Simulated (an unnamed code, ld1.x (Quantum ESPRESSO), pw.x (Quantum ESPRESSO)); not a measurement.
## magnesium: does the ultrasoft potential hold in the solid?

* Element: Mg
* Generator: ld1.x (Quantum ESPRESSO) 7.5
* Type: ultrasoft
* Functional: PBE
* Relativity: scalar-relativistic
* Frozen core: [Ne]
* Valence charge: 2
* Reference configuration: 3s2 3p0
* Partial waves: 3s (bound): rcut 1.60, rcutus 2.20 bohr; 3s channel at 1.05 Ry: rcut 1.60, rcutus 2.20 bohr; 3p (bound, empty): rcut 2.45, rcutus 2.90 bohr; 3p channel at 1.85 Ry: rcut 2.45, rcutus 2.90 bohr; 3d channel at 0.2 Ry: rcut 2.10, rcutus 2.35 bohr; 3d channel at 2.8 Ry: rcut 2.10, rcutus 2.35 bohr
* Local potential: all-electron potential smoothed inside 1.85 bohr (lloc = -1)
* Core correction: none
* Augmentation charge: PSQ, inside the norm-conserving radii

Crystal test: fcc Mg in pw.x 7.5, no spin, 13³ k-points, Fermi–Dirac smearing 0.01 Ry, cutoffs 40/320 Ry. The lattice is a test structure that the element need not adopt, and mesh and smearing are coarse.

pw.x input:

```
&control
  calculation='scf', prefix='x', pseudo_dir='./', outdir='./tmp', tstress=.true., disk_io='low'
/
&system
  ibrav=0, nat=1, ntyp=1, ecutwfc=40, ecutrho=320, nbnd=8,
  occupations='smearing', smearing='fd', degauss=0.01
/
&electrons
  conv_thr=1e-09, mixing_beta=0.4, electron_maxstep=70
/
ATOMIC_SPECIES
Mg 1.0 Mg.UPF
CELL_PARAMETERS angstrom
  0.00000000 2.26363734 2.26363734
  2.26363734 0.00000000 2.26363734
  2.26363734 2.26363734 0.00000000
ATOMIC_POSITIONS crystal
Mg 0.0000 0.0000 0.0000
K_POINTS automatic
13 13 13 0 0 0
```

```bash
pw.x < Mg.scf.in > Mg.scf.out
```

Problem. How does the run end?

Solution. It converges; the pressure is 0.88 GPa against -0.07 GPa from all-electron LAPW. This is a poor potential for the solid. The log shows:

```
Message from routine setup:
     using ibrav=0 with symmetry is DISCOURAGED, use correct ibrav instead
     lattice parameter (alat)  =       6.0495  a.u.
     unit-cell volume          =     156.5479 (a.u.)^3
     number of electrons       =         2.00
     number of Kohn-Sham states=            8
     kinetic-energy cutoff     =      40.0000  Ry
     charge density cutoff     =     320.0000  Ry
     scf convergence threshold =      1.0E-09
     Exchange-correlation= PBE
     number of k points=    84  Fermi-Dirac smearing, width (Ry)=  0.0100
     iteration #  1     ecut=    40.00 Ry     beta= 0.40
     total energy              =      -1.76071605 Ry
     estimated scf accuracy    <       0.00305982 Ry
     iteration #  2     ecut=    40.00 Ry     beta= 0.40
     total energy              =      -1.76102122 Ry
     estimated scf accuracy    <       0.00111874 Ry
     iteration #  3     ecut=    40.00 Ry     beta= 0.40
     total energy              =      -1.76104079 Ry
     estimated scf accuracy    <       0.00000083 Ry
     iteration #  4     ecut=    40.00 Ry     beta= 0.40
     total energy              =      -1.76104266 Ry
     estimated scf accuracy    <       0.00000047 Ry
     iteration #  5     ecut=    40.00 Ry     beta= 0.40
     the Fermi energy is     3.5920 ev
!    total energy              =      -1.76104269 Ry
     estimated scf accuracy    <          1.3E-10 Ry
     smearing contrib. (-TS)   =      -0.00202668 Ry
     The total energy is F=E-TS. E is the sum of the following terms:
     one-electron contribution =       1.23995513 Ry
     hartree contribution      =       0.00284686 Ry
     xc contribution           =      -0.85818440 Ry
     ewald contribution        =      -2.14363360 Ry
     convergence has been achieved in   5 iterations
          total   stress  (Ry/bohr**3)                   (kbar)     P=        8.75
```

Run time: one of the runs behind this took 1.2 s of wall time on one thread of Arm Neoverse V1. The host was shared with other jobs.
